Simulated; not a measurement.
Relaxed sheet of CaBrCl (a trial structure of the 1T type):

```yaml
crystal:
  lattice:
    - [4.13856, 0.00000, 0.00000]
    - [-2.06928, 3.58409, 0.00000]
    - [0.00000, 0.00000, 32.00000]
  periodic: [true, true, false]
  atoms:
    - { symbol: Ca, position: [0.00000, 0.00000, 0.50258] }
    - { symbol: Cl, position: [0.33333, 0.66667, 0.54561] }
    - { symbol: Br, position: [0.66667, 0.33333, 0.45181] }
```

Theory: DFT PBE+D3(BJ), scalar-relativistic, plane waves, PAW. Cutoff 420 eV; k points 6×6×1 on the computed 3-atom cell (Γ-centred); Gaussian smearing, width 0.02 eV; no spin polarisation. No periodic images along c.

Atoms relax at each strain; stress is positive in compression. Unstrained: gap 5.13 eV, thickness 3.002 Å.

(1) How does it respond to biaxial strain of -4, -2, +2, +4, +7 %?

Answers

(1)
```csv
strain (%),ΔE (meV/cell),σxx (N/m),σyy (N/m),gap,thickness (Å)
-4,48.6,1.41,1.41,4.76 eV,3.160
-2,12.0,0.64,0.64,4.96 eV,3.084
+2,10.2,-0.55,-0.55,5.26 eV,2.922
+4,40.3,-1.03,-1.03,5.37 eV,2.840
+7,118.9,-1.62,-1.62,5.17 eV,2.713
```

Wall time of the runs with 3 atoms in the input, where recorded: PBE+D3(BJ) cell relaxation, 16 s; PBE+D3(BJ) relaxation (5 runs), 34 to 41 s each. They ran on one thread (processor not recorded). The times give a sense of scale, and aren't a controlled comparison. The program was a development build.
